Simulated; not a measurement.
## Cu started on a Cd site in zincblende CdS, 64 atoms, charge −1

All numbers come from an electronic-structure code (PAW, plane waves, no spin–orbit coupling) at the single k point (¼, ¼, ¼) without its symmetry partners. The atoms were relaxed with PBEsol in a fixed cell; other functionals are single points on those atoms unless said otherwise. The valence top and gap of the host come from its small cell on a dense mesh, with the band extrema sought between the mesh points, lined up by the mean potential, PBEsol gap 1.01 eV, HSE06 gap 2.17 eV. The charge correction uses an assumed dielectric constant of 8.9.

Cell: a = 11.649 Å, b = 11.649 Å, c = 11.649 Å, α = 90.00°, β = 90.00°, γ = 90.00°.

Nearest atoms after relaxation, from the placed atom (for vacancies from the middle of the vacant sites): S at 2.29 Å, S at 2.31 Å, S at 2.31 Å, S at 2.31 Å.

Chemical potentials μ are those of reference phases of the elements at zero temperature by the same functional (the usual solids, diamond for C, grey Sn, and the molecules H2, N2, O2, F2, Cl2, Br2 and S8).

```csv
functional,E(defect) − E(host) − Σ nμ + q·E_VBM (eV),monopole (eV),alignment (eV),formation energy at E_F = VBM (eV),moment (μB),"wall time, shared host"
PBEsol,1.91,0.20,-0.01,2.10,0 (no spin),5.9 s on NVIDIA GB200 (relaxation)
```

**Question.** Estimate the formation energy and moment that HSE06 gives on these atoms.

**Answer.** 2.60 eV at E_F = VBM (2.39 eV before the monopole term 0.20 eV and the alignment 0.01 eV), moment 0 (no spin).

**Question.** How does the monopole term follow by hand for this cubic cell?

**Answer.** q²·α·e²/(4πε₀)/(2εL) with the Madelung constant α = 2.837 and e²/4πε₀ = 14.40 eV·Å: 1 × 2.837 × 14.40 / (2 × 8.9 × 11.649) = 0.20 eV.

HSE06 one-electron levels near the gap (the ten most localised at most), from the host's valence top, not corrected for the charge's images:

| level (eV) | spin | filling | atoms sharing it | element of the atom with most weight |
| --- | --- | --- | --- | --- |
| -0.27 | both | 2.00 | 11.4 | Cu |
| -0.26 | both | 2.00 | 11.4 | Cu |
| 0.34 | both | 2.00 | 3.4 | Cu |
| 0.43 | both | 2.00 | 4.3 | Cu |
| 0.43 | both | 2.00 | 4.3 | Cu |

All elements are taken at their own reference at once; growth conditions shift these energies, within the limits that competing phases set.

The runs had no spin; a d shell or close levels can favour a state with a moment.

One k point and a cell of this size can leave errors of several tenths of an eV in such numbers.
